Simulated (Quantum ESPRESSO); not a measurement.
A run of Quantum ESPRESSO 7.5 is set up as follows.

File pw.in:

```
&CONTROL
  calculation = 'scf'
  prefix = 'pwscf'
  outdir = './tmp'
  pseudo_dir = './pseudo'
  tprnfor = .true.
  tstress = .true.
  disk_io = 'low'
/
&SYSTEM
  ibrav = 0
  A = 3.06811
  nat = 2
  ntyp = 2
  ecutwfc = 100
  nbnd = 29
  occupations = 'smearing'
  smearing = 'fd'
  degauss = 0.00367493
  nspin = 2
  starting_magnetization(1) = 0.1538
  starting_magnetization(2) = 0
/
&ELECTRONS
  conv_thr = 4d-10
  electron_maxstep = 120
  mixing_beta = 0.3
/
ATOMIC_SPECIES
V     50.9415 V.upf
As    74.9216 As.upf
CELL_PARAMETERS alat
   1.0000000000    0.0000000000    0.0000000000
   0.0000000000    1.0000000000    0.0000000000
   0.0000000000    0.0000000000    1.0000000000
ATOMIC_POSITIONS alat
V      0.0000000000    0.0000000000    0.0000000000
As     0.5000000000    0.5000000000    0.5000000000
K_POINTS automatic
9 9 9 0 0 0
```

The input bands.in:

```
&CONTROL
  calculation = 'bands'
  prefix = 'pwscf'
  outdir = './tmp'
  pseudo_dir = './pseudo'
  disk_io = 'low'
  verbosity = 'high'
/
&SYSTEM
  ibrav = 0
  A = 3.06811
  nat = 2
  ntyp = 2
  ecutwfc = 100
  nbnd = 29
  occupations = 'smearing'
  smearing = 'fd'
  degauss = 0.00367493
  nspin = 2
  starting_magnetization(1) = 0.1538
  starting_magnetization(2) = 0
/
&ELECTRONS
  conv_thr = 1d-08
  electron_maxstep = 120
  mixing_beta = 0.3
  diago_full_acc = .true.
  startingwfc = 'random'
/
ATOMIC_SPECIES
V     50.9415 V.upf
As    74.9216 As.upf
CELL_PARAMETERS alat
   1.0000000000    0.0000000000    0.0000000000
   0.0000000000    1.0000000000    0.0000000000
   0.0000000000    0.0000000000    1.0000000000
ATOMIC_POSITIONS alat
V      0.0000000000    0.0000000000    0.0000000000
As     0.5000000000    0.5000000000    0.5000000000
K_POINTS crystal
60
 0.0000000000  0.0000000000  0.0000000000 1
 0.0000000000  0.0714285714  0.0000000000 1
 0.0000000000  0.1428571429  0.0000000000 1
 0.0000000000  0.2142857143  0.0000000000 1
 0.0000000000  0.2857142857  0.0000000000 1
 0.0000000000  0.3571428571  0.0000000000 1
 0.0000000000  0.4285714286  0.0000000000 1
 0.0000000000  0.5000000000  0.0000000000 1
 0.0714285714  0.5000000000  0.0000000000 1
 0.1428571429  0.5000000000  0.0000000000 1
 0.2142857143  0.5000000000  0.0000000000 1
 0.2857142857  0.5000000000  0.0000000000 1
 0.3571428571  0.5000000000  0.0000000000 1
 0.4285714286  0.5000000000  0.0000000000 1
 0.5000000000  0.5000000000  0.0000000000 1
 0.4545454545  0.4545454545  0.0000000000 1
 0.4090909091  0.4090909091  0.0000000000 1
 0.3636363636  0.3636363636  0.0000000000 1
 0.3181818182  0.3181818182  0.0000000000 1
 0.2727272727  0.2727272727  0.0000000000 1
 0.2272727273  0.2272727273  0.0000000000 1
 0.1818181818  0.1818181818  0.0000000000 1
 0.1363636364  0.1363636364  0.0000000000 1
 0.0909090909  0.0909090909  0.0000000000 1
 0.0454545455  0.0454545455  0.0000000000 1
 0.0000000000  0.0000000000  0.0000000000 1
 0.0357142857  0.0357142857  0.0357142857 1
 0.0714285714  0.0714285714  0.0714285714 1
 0.1071428571  0.1071428571  0.1071428571 1
 0.1428571429  0.1428571429  0.1428571429 1
 0.1785714286  0.1785714286  0.1785714286 1
 0.2142857143  0.2142857143  0.2142857143 1
 0.2500000000  0.2500000000  0.2500000000 1
 0.2857142857  0.2857142857  0.2857142857 1
 0.3214285714  0.3214285714  0.3214285714 1
 0.3571428571  0.3571428571  0.3571428571 1
 0.3928571429  0.3928571429  0.3928571429 1
 0.4285714286  0.4285714286  0.4285714286 1
 0.4642857143  0.4642857143  0.4642857143 1
 0.5000000000  0.5000000000  0.5000000000 1
 0.4545454545  0.5000000000  0.4545454545 1
 0.4090909091  0.5000000000  0.4090909091 1
 0.3636363636  0.5000000000  0.3636363636 1
 0.3181818182  0.5000000000  0.3181818182 1
 0.2727272727  0.5000000000  0.2727272727 1
 0.2272727273  0.5000000000  0.2272727273 1
 0.1818181818  0.5000000000  0.1818181818 1
 0.1363636364  0.5000000000  0.1363636364 1
 0.0909090909  0.5000000000  0.0909090909 1
 0.0454545455  0.5000000000  0.0454545455 1
 0.0000000000  0.5000000000  0.0000000000 1
 0.5000000000  0.5000000000  0.0000000000 1
 0.5000000000  0.5000000000  0.0625000000 1
 0.5000000000  0.5000000000  0.1250000000 1
 0.5000000000  0.5000000000  0.1875000000 1
 0.5000000000  0.5000000000  0.2500000000 1
 0.5000000000  0.5000000000  0.3125000000 1
 0.5000000000  0.5000000000  0.3750000000 1
 0.5000000000  0.5000000000  0.4375000000 1
 0.5000000000  0.5000000000  0.5000000000 1
```

Potentials or basis: PseudoDojo 0.4.1 SR LDA stringent.

Run with:

```sh
$ OMP_NUM_THREADS=1 pw.x -in pw.in > pw.out
$ OMP_NUM_THREADS=1 pw.x -in bands.in > bands.out
```

Q: Predict the band gap on the k mesh.

A: None (metal or under the smearing width).

Q: What does it give for the absolute moment?

A: 0.00 μB per cell.

Q: Predict the net moment.

A: 0.00 μB per cell.

Q: What does it give for the pressure?

A: -10.4 GPa.

Levels at the corners of the path, in eV from the Fermi level:
Spin up:
| point | band 16 | band 17 | band 18 | band 19 | band 20 | band 21 |
| --- | --- | --- | --- | --- | --- | --- |
| Γ | -2.03 | 0.73 | 0.73 | 0.73 | 0.88 | 0.88 |
| X | -1.62 | -1.62 | -1.30 | 1.02 | 1.85 | 5.48 |
| M | -4.99 | -2.01 | -0.09 | -0.09 | 1.55 | 1.79 |
| Γ | -2.03 | 0.73 | 0.73 | 0.73 | 0.88 | 0.88 |
| R | -5.50 | -5.50 | 1.85 | 1.85 | 2.91 | 2.91 |
| X | -1.62 | -1.62 | -1.30 | 1.02 | 1.85 | 5.48 |
| M | -4.99 | -2.01 | -0.09 | -0.09 | 1.55 | 1.79 |
| R | -5.50 | -5.50 | 1.85 | 1.85 | 2.91 | 2.91 |
Spin down:
```tsv
point	band 14	band 15	band 16	band 17	band 18	band 19	band 20	band 21	band 22	band 23
Γ	-14.33	-2.03	-2.03	0.73	0.73	0.73	0.88	0.88	0.88	6.26
X	-12.05	-7.56	-1.62	-1.62	-1.30	1.02	1.85	5.48	5.48	7.36
M	-10.89	-4.98	-4.98	-2.01	-0.08	-0.08	1.55	1.79	3.39	4.17
Γ	-14.33	-2.03	-2.03	0.73	0.73	0.73	0.88	0.88	0.88	6.26
R	-8.35	-5.50	-5.50	-5.50	1.85	1.85	2.91	2.91	2.91	4.30
X	-12.05	-7.56	-1.62	-1.62	-1.30	1.02	1.85	5.48	5.48	7.36
M	-10.89	-4.98	-4.98	-2.01	-0.08	-0.08	1.55	1.79	3.39	4.17
R	-8.35	-5.50	-5.50	-5.50	1.85	1.85	2.91	2.91	2.91	4.30
```

The LDA band structure behind this (2 atoms in its input) took 4.2 min of wall time on one thread of Arm Neoverse V1. The host was shared, so the time is rough.
